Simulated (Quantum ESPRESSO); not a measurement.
# SrO (Fm-3m): zone-centre phonons, part 2 of 5

Which modes does SrO (Fm-3m) have at the zone centre?

Quantum ESPRESSO 7.5; DFT PBE, scalar-relativistic, plane waves, PseudoDojo norm-conserving pseudopotentials.

So far. Step 2 (A probe with smearing): A gap of 3.3 eV opens on this mesh, so the crystal is taken as an insulator; the start stands at 3.1 GPa. Step 4 (Self-consistent run for the response): The cell stands at 0.005 GPa, close enough for phonons.

The database entry behind the starting cell differs from later determinations by our own check (about 0.5 % short), so it need not match the best structure at ambient conditions.

### 5. Linear response at Γ

At q = 0 one unit cell holds all displacements; symmetry groups them into irreducible representations that are solved one by one. The response to a field gives ε∞ and the Born charges, which polar modes need.

Input file ph.in:

```
phonons
&INPUTPH
  prefix = 'x'
  outdir = './tmp'
  fildyn = 'g.dyn'
  tr2_ph = 1.0d-18
  epsil  = .true.
/
0.000000000000 0.000000000000 0.000000000000
```

Started as:

```bash
$ OMP_NUM_THREADS=1 mpirun -n 4 ph.x -nk 4 -in ph.in > ph.out
```

The program printed:

```text
[banners, grids, parts of the stress and lines that vanish by symmetry left out]
[banner, memory and clock lines left out]
Program PHONON v.7.5

     ./tmp/x.save/

     IMPORTANT: XC functional enforced from input :
     Exchange-correlation= PBE
                           (   1   4   3   4   0   0   0)
     Any further DFT definition will be discarded
     Please, verify this is what you really want

     G-vector sticks info

     Reading collected, re-writing distributed wavefunctions in ./tmp/

     Number and degeneracy of irreps per q-point
       N         xq(1)         xq(2)         xq(3)   N irreps
       1   0.000000000   0.000000000   0.000000000       2
        3   3

     Calculation of q =    0.0000000   0.0000000   0.0000000

     phonons

     bravais-lattice index     =            2
     lattice parameter (alat)  =       9.8099  a.u.
     unit-cell volume          =     236.0148 (a.u.)^3
     number of atoms/cell      =            2
     number of atomic types    =            2
     kinetic-energy cut-off    =      92.0000  Ry
     charge density cut-off    =     368.0000  Ry
     convergence threshold     =      1.0E-18
     beta                      =       0.7000
     number of iterations used =            4
     Exchange-correlation= PBE
                           (   1   4   3   4   0   0   0)

     celldm(1)=    9.80994  celldm(2)=    0.00000  celldm(3)=    0.00000
     celldm(4)=    0.00000  celldm(5)=    0.00000  celldm(6)=    0.00000

     crystal axes: (cart. coord. in units of alat)
               a(1) = ( -0.5000  0.0000  0.5000 )
               a(2) = (  0.0000  0.5000  0.5000 )
               a(3) = ( -0.5000  0.5000  0.0000 )

     reciprocal axes: (cart. coord. in units 2 pi/alat)
               b(1) = ( -1.0000 -1.0000  1.0000 )
               b(2) = (  1.0000  1.0000  1.0000 )
               b(3) = ( -1.0000  1.0000 -1.0000 )

     Atoms inside the unit cell:

     Cartesian axes

     site n.  atom      mass           positions (alat units)
        1  Sr     87.6200   tau(    1) = (   -0.50000    0.50000    0.50000  )
        2  O      15.9990   tau(    2) = (    0.00000    0.00000    0.00000  )

     Computing dynamical matrix for
                    q = (   0.0000000   0.0000000   0.0000000 )

     49 Sym.Ops. (with q -> -q+G )

     G cutoff =  897.0587  (  27989 G-vectors)     FFT grid: ( 45, 45, 45)
     number of k points=    29
                       cart. coord. in units 2pi/alat
        k(    1) = (   0.0000000   0.0000000   0.0000000), wk =   0.0039062
        k(    2) = (  -0.1250000   0.1250000  -0.1250000), wk =   0.0312500
        k(    3) = (  -0.2500000   0.2500000  -0.2500000), wk =   0.0312500
        [... further k-points left out ...]

     PseudoPot. # 1 for Sr read from file:
     ./pseudo/Sr.upf
     Pseudo is Norm-conserving + core correction, Zval = 10.0
     Using radial grid of 1834 points,  6 beta functions with:
                l(1) =   0
                l(2) =   0
                l(3) =   1
                l(4) =   1
                l(5) =   2
                l(6) =   2

     PseudoPot. # 2 for O  read from file:
     ./pseudo/O.upf
     Pseudo is Norm-conserving + core correction, Zval =  6.0
     Using radial grid of  936 points,  5 beta functions with:
                l(1) =   0
                l(2) =   0
                l(3) =   1
                l(4) =   1
                l(5) =   2

     Mode symmetry, O_h (m-3m)  point group:

     Electric field:
     Dielectric constant
     Born effective charges as d Force / d E

     Atomic displacements:
     There are    2 irreducible representations

     Representation     1      3 modes -  To be done

     Representation     2      3 modes -  To be done

     Alpha used in Ewald sum =   2.8000

     Electric Fields Calculation

      iter #   1   av.it.:   6.5
      thresh= 1.000E-02 alpha_mix =  0.700 |ddv_scf|^2 =  1.918E-08

      iter #   2   av.it.:  12.5
      thresh= 1.385E-05 alpha_mix =  0.700 |ddv_scf|^2 =  1.666E-09

      iter #   3   av.it.:  12.3
      thresh= 4.082E-06 alpha_mix =  0.700 |ddv_scf|^2 =  1.792E-10

      iter #   4   av.it.:  12.1
      thresh= 1.339E-06 alpha_mix =  0.700 |ddv_scf|^2 =  4.152E-12

      iter #   5   av.it.:  12.1
      thresh= 2.038E-07 alpha_mix =  0.700 |ddv_scf|^2 =  6.494E-14

      iter #   6   av.it.:  12.6
      thresh= 2.548E-08 alpha_mix =  0.700 |ddv_scf|^2 =  7.760E-16

      iter #   7   av.it.:  11.8
      thresh= 2.786E-09 alpha_mix =  0.700 |ddv_scf|^2 =  7.379E-17

      iter #   8   av.it.:  12.3
      thresh= 8.590E-10 alpha_mix =  0.700 |ddv_scf|^2 =  1.963E-19

     End of electric fields calculation

          Dielectric constant in cartesian axis

          (       3.772995386       0.000000000      -0.000000000 )
          (       0.000000000       3.772995386      -0.000000000 )
          (      -0.000000000      -0.000000000       3.772995386 )

          Effective charges (d Force / dE) in cartesian axis without acoustic sum rule applied (asr)

           atom    1  Sr    Mean Z*:        2.43776
      Ex  (        2.43776        0.00000       -0.00000 )
      Ey  (       -0.00000        2.43776        0.00000 )
      Ez  (       -0.00000        0.00000        2.43776 )
           atom    2  O     Mean Z*:       -2.43794
      Ex  (       -2.43794        0.00000        0.00000 )
      Ey  (        0.00000       -2.43794       -0.00000 )
      Ez  (        0.00000       -0.00000       -2.43794 )

          Effective charges Sum: Mean:       -0.00018
             -0.00018        0.00000       -0.00000
              0.00000       -0.00018       -0.00000
              0.00000       -0.00000       -0.00018

          Effective charges (d Force / dE) in cartesian axis with asr applied:
           atom    1  Sr    Mean Z*:        2.43785
      E*x (        2.43785        0.00000       -0.00000 )
      E*y (       -0.00000        2.43785        0.00000 )
      E*z (       -0.00000        0.00000        2.43785 )
           atom    2  O     Mean Z*:       -2.43785
      E*x (       -2.43785       -0.00000        0.00000 )
      E*y (        0.00000       -2.43785       -0.00000 )
      E*z (        0.00000       -0.00000       -2.43785 )

     Representation #   1 modes #   1   2   3

     Self-consistent Calculation

      iter #   1   av.it.:   6.9
      thresh= 1.000E-02 alpha_mix =  0.700 |ddv_scf|^2 =  4.597E-07

      iter #   2   av.it.:  12.9
      thresh= 6.780E-05 alpha_mix =  0.700 |ddv_scf|^2 =  1.036E-08

      iter #   3   av.it.:  13.2
      thresh= 1.018E-05 alpha_mix =  0.700 |ddv_scf|^2 =  2.145E-10

      iter #   4   av.it.:  13.0
      thresh= 1.465E-06 alpha_mix =  0.700 |ddv_scf|^2 =  7.602E-12

      iter #   5   av.it.:  13.1
      thresh= 2.757E-07 alpha_mix =  0.700 |ddv_scf|^2 =  1.175E-13

      iter #   6   av.it.:  12.7
      thresh= 3.427E-08 alpha_mix =  0.700 |ddv_scf|^2 =  5.908E-16

[...]
End of self-consistent calculation

     Convergence has been achieved

     Representation #   2 modes #   4   5   6

     Self-consistent Calculation

[...]
iter #   2   av.it.:  12.9
      thresh= 5.932E-05 alpha_mix =  0.700 |ddv_scf|^2 =  2.222E-08

      iter #   3   av.it.:  12.8
      thresh= 1.491E-05 alpha_mix =  0.700 |ddv_scf|^2 =  4.226E-10

      iter #   4   av.it.:  12.6
      thresh= 2.056E-06 alpha_mix =  0.700 |ddv_scf|^2 =  8.182E-13

      iter #   5   av.it.:  12.6
      thresh= 9.046E-08 alpha_mix =  0.700 |ddv_scf|^2 =  1.435E-14

      iter #   6   av.it.:  12.6
      thresh= 1.198E-08 alpha_mix =  0.700 |ddv_scf|^2 =  6.808E-16

      iter #   7   av.it.:  12.6
      thresh= 2.609E-09 alpha_mix =  0.700 |ddv_scf|^2 =  1.848E-17

      iter #   8   av.it.:  12.9
      thresh= 4.299E-10 alpha_mix =  0.700 |ddv_scf|^2 =  3.239E-19

     End of self-consistent calculation

     Convergence has been achieved

     Number of q in the star =    1
     List of q in the star:
          1   0.000000000   0.000000000   0.000000000

          Dielectric constant in cartesian axis

          (       3.772995386       0.000000000      -0.000000000 )
          (       0.000000000       3.772995386      -0.000000000 )
          (      -0.000000000      -0.000000000       3.772995386 )

          Effective charges (d Force / dE) in cartesian axis without acoustic sum rule applied (asr)

           atom    1  Sr    Mean Z*:        2.43776
      Ex  (        2.43776        0.00000       -0.00000 )
      Ey  (       -0.00000        2.43776        0.00000 )
      Ez  (       -0.00000        0.00000        2.43776 )
           atom    2  O     Mean Z*:       -2.43794
      Ex  (       -2.43794        0.00000        0.00000 )
      Ey  (        0.00000       -2.43794       -0.00000 )
      Ez  (        0.00000       -0.00000       -2.43794 )

          Effective charges Sum: Mean:       -0.00018
             -0.00018        0.00000       -0.00000
              0.00000       -0.00018       -0.00000
              0.00000       -0.00000       -0.00018

          Effective charges (d Force / dE) in cartesian axis with asr applied:
           atom    1  Sr    Mean Z*:        2.43785
      E*x (        2.43785        0.00000       -0.00000 )
      E*y (       -0.00000        2.43785        0.00000 )
      E*z (       -0.00000        0.00000        2.43785 )
           atom    2  O     Mean Z*:       -2.43785
      E*x (       -2.43785       -0.00000        0.00000 )
      E*y (        0.00000       -2.43785       -0.00000 )
      E*z (        0.00000       -0.00000       -2.43785 )

     Diagonalizing the dynamical matrix

     q = (    0.000000000   0.000000000   0.000000000 )

 **************************************************************************
     freq (    1) =       0.142999 [THz] =       4.769935 [cm-1]
     freq (    2) =       0.142999 [THz] =       4.769935 [cm-1]
     freq (    3) =       0.142999 [THz] =       4.769935 [cm-1]
     freq (    4) =       5.705742 [THz] =     190.323070 [cm-1]
     freq (    5) =       5.705742 [THz] =     190.323070 [cm-1]
     freq (    6) =       5.705742 [THz] =     190.323070 [cm-1]
 **************************************************************************

     Mode symmetry, O_h (m-3m)  point group:

     freq (   1-   3) =          4.8  [cm-1]   --> T_1u G_15  G_4- I
     freq (   4-   6) =        190.3  [cm-1]   --> T_1u G_15  G_4- I
```

Elapsed: 2.3 min, on 4 MPI ranks of Arm Neoverse V1, shared host.

This step gave:

```yaml
miss_of_the_charge_sum_rule: 1.80e-4 e
largest_acoustic_frequency_at_the_zone_centre_before_the_sum_rule: 4.77 cm⁻¹
highest_optical_zone_centre_mode_no_lo_to_term: 190.3 cm⁻¹
lowest_optical_zone_centre_mode: 190.3 cm⁻¹
mean_high_frequency_dielectric_constant: 3.773
largest_born_charge_in_size_third_of_the_trace: 2.438 e
```

Born charge (rows field, columns displacement), before the sum rule (e), principal values of the symmetric part by kind of site:

| atom | atoms with these values | low | middle | high | mean |
| --- | --- | --- | --- | --- | --- |
| Sr1 | 1 | 2.44 | 2.44 | 2.44 | 2.44 |
| O2 | 1 | -2.44 | -2.44 | -2.44 | -2.44 |

In full for O2:

```
-2.44  0.00  0.00
 0.00 -2.44  0.00
 0.00  0.00 -2.44
```

High-frequency dielectric tensor:

```
3.77 0.00 0.00
0.00 3.77 0.00
0.00 0.00 3.77
```

The acoustic modes at Γ come out as far as 4.8 cm⁻¹ from zero, where they should vanish, a small numerical error; the Born charges miss their sum rule by 1.8e-4 e, which is good.

### 6. Zone-centre analysis

A rigid shift of the crystal must cost nothing, but grids and finite bases break this; the acoustic sum rule is imposed before the matrix is diagonalised again. With Born charges the intensities follow, and the static dielectric tensor.

Input file dynmat.in:

```
&INPUT
  fildyn = 'g.dyn'
  asr    = 'simple'
  fileig = 'dynmat.eig'
  lperm  = .true.
/
```

Started as:

```bash
$ dynmat.x -in dynmat.in > dynmat.out
```

The program printed:

```text
[banner, memory and clock lines left out]
Program DYNMAT v.7.5

     Reading Dynamical Matrix from file g.dyn
     ...Force constants read
     ...epsilon and Z* read
     A direction for q was not specified:TO-LO splitting will be absent

     Polarizability (A^3 units)
     multiply by 0.519661 for Clausius-Mossotti correction
         7.717593    0.000000   -0.000000
         0.000000    7.717593   -0.000000
        -0.000000   -0.000000    7.717593

     IR activities are in (D/A)^2/amu units

# mode   [cm-1]    [THz]      IR
    1     -0.00   -0.0000    0.0000
    2      0.00    0.0000    0.0000
    3      0.00    0.0000    0.0000
    4    189.99    5.6956   10.1351
    5    189.99    5.6956   10.1351
    6    189.99    5.6956   10.1351

Electronic dielectric permittivity tensor (relative, adimensional)
         3.772995    0.000000   -0.000000
         0.000000    3.772995   -0.000000
        -0.000000   -0.000000    3.772995

 ... with zone-center polar mode contributions
        20.896713   -0.000000    0.000000
        -0.000000   20.896713   -0.000000
         0.000000   -0.000000   20.896713
```

Elapsed: 0.46 s, on 1 thread.

Read from the output:

| Quantity | Value |
| --- | --- |
| highest optical zone-centre mode (no LO-TO term) | 190.0 cm⁻¹ |
| lowest optical zone-centre mode | 190.0 cm⁻¹ |
| mean static dielectric constant | 20.90 |

Unit eigenvectors of the mass-weighted matrix after the sum rule; no LO-TO term. Modes at Γ, with each element's share of the kinetic energy:

| mode | frequency (cm⁻¹) | symmetry | Sr % | O % |
| --- | --- | --- | --- | --- |
| 1 | 0.0 | acoustic | 85 | 15 |
| 2 | 0.0 | acoustic | 85 | 15 |
| 3 | 0.0 | acoustic | 85 | 15 |
| 4 | 190.0 | T1u | 15 | 85 |
| 5 | 190.0 | T1u | 15 | 85 |
| 6 | 190.0 | T1u | 15 | 85 |

Displacements in mode 4 (190.0 cm⁻¹), the largest set to 1:
```
Sr1  0.11 -0.18  0.00
O2  -0.59  1.00  0.00
```

Degenerate modes summed, no LO-TO term. Lines of the infrared spectrum (strongest = 100):

| position (cm⁻¹) | lines merged | label | IR intensity, relative |
| --- | --- | --- | --- |
| 190 | 3 | T1u | 100 |

Static dielectric tensor (ions relaxed, fixed cell):

```
20.90  0.00  0.00
 0.00 20.90  0.00
 0.00  0.00 20.90
```

The rule also moves an optical mode by 0.3 cm⁻¹.

(Part 2 of 5 ends here.)

[Host names and launcher messages were left out of these logs when they were recorded.]

[Logs are printed without paths, hosts, clocks, repeated set-up lines and the standing remarks that a program may print on its own settings, such as how far it seeks lower states.]

[Hosts, paths, dates, database ids (printed as entryN), source tags and the programs' standing remarks are cut or masked in the printed files.]
